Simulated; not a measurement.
## ThSi2Pt2: energy above given cell and pressure against volume ratio

Results calculated with an electronic-structure code, not measured. Plane-wave density functional theory, PAW datasets, Gaussian smearing 0.05 eV: equation of state, the given zero-pressure cell scaled in volume with shape and atoms relaxed.

The cell before it is scaled or strained (space group I4/mmm, No. 139):
```
cell vectors (Å)
  -2.0878     2.0878     4.9559
   2.0878    -2.0878     4.9559
   2.0878     2.0878    -4.9559
atoms (fractions of the cell vectors)
Th  0.00000  0.00000  0.00000
Pt  0.75000  0.25000  0.50000
Pt  0.25000  0.75000  0.50000
Si  0.38290  0.38290  0.00000
Si  0.61710  0.61710  0.00000
```

Settings of every row: functional revPBE; exact exchange fraction 0; fraction rule fixed; exchange screening 0 Å⁻¹; dispersion D3(BJ); spin treatment none; moment partition spheres; spin axis none; wave cutoff 420 eV; k mesh 8x8x8.

Atom hubbard u: 0 on all atoms.

Limits: no spin-orbit coupling, which matters for these elements.

| row | volume ratio | V (Å³/atom) | energy above given cell (meV per atom) | pressure (GPa) |
| --- | --- | --- | --- | --- |
| 1 | 0.98 | 16.937 | 3.97 | 3.7 |
| 2 | 1 | 17.282 | 0 | 0.01 |
| 3 | 1.02 | 17.628 | 3.57 | -3.36 |
| 4 | 1.04 | 17.974 | ? | ? |
| 5 | 1.06 | 18.319 | 31.18 | -9.12 |

Question: what energy above given cell and pressure should row 4 give?

Worked fit of energy above given cell. Take u = (V_r/V)^(2/3) − 1 with V_r = 17.455 Å³ an atom, which is twice the finite (Eulerian) strain; such expansions in the strain, on which the Birch-Murnaghan equation of state is built, carry the rest volume and the bulk modulus. The shown rows have u = 0.02029, 0.00666, -0.00655, -0.0317. Least squares give energy above given cell = 0.863 − 279.25 × u + 21353.4 × u² meV per atom; a straight line predicts inner rows, each left out in turn, worse (root mean square 9 against 0.1 meV per atom). The rows lie off it by -0.02, 0.05, -0.04, 0.01 (root mean square 0.034 meV per atom). Its lowest point lies at u = 0.0065, or V = 17.29 Å³ an atom, and the curvature there gives the bulk modulus with shape and atoms relaxed, B = (4/9)(1 + u)² E″(u)/V = 178 GPa. The withheld row has u = -0.01934, so the fit gives 0.863 − 279.25 × (-0.01934) + 21353.4 × (-0.01934)² = 14.25 meV per atom.

The calculation gave 14.19 meV per atom. The fit lies 0.06 meV per atom (0.19 % of the column's range) above it; its largest miss of a shown row is 0.05 meV per atom.

Worked fit of pressure. Take u = (V_r/V)^(2/3) − 1 with V_r = 17.455 Å³ an atom, which is twice the finite (Eulerian) strain; such expansions in the strain, on which the Birch-Murnaghan equation of state is built, carry the rest volume and the bulk modulus. The shown rows have u = 0.02029, 0.00666, -0.00655, -0.0317. Least squares give pressure = −1.718 + 254.04 × u + 646.9 × u² GPa; a straight line predicts inner rows, each left out in turn, worse (root mean square 0.27 against 0.015 GPa). The rows lie off it by 0.00, 0.01, -0.01, 0.00. The pressure vanishes at u = 0.0067, or V = 17.28 Å³ an atom, and there the bulk modulus with shape and atoms relaxed is B = −V dP/dV = (2/3)(1 + u) dP/du = 176 GPa. The withheld row has u = -0.01934, so the fit gives −1.718 + 254.04 × (-0.01934) + 646.9 × (-0.01934)² = -6.39 GPa.

The calculation gave -6.44 GPa. The fit lies 0.05 GPa (0.39 % of the column's range) above it; its largest miss of a shown row is 0.01 GPa.

Time and hardware: 5 of the runs behind this (inputs of 5 atoms) took 6.6 to 6.9 s of wall time each (median 6.8 s), on 8 threads of Arm Neoverse V1. Launch command: `dft run input.yaml --threads 8 --pin off --max-ram 12288MiB --backend cpu --events-out ev --progress --plain --runs-dir out`. The hosts were shared, and the program was a development build.
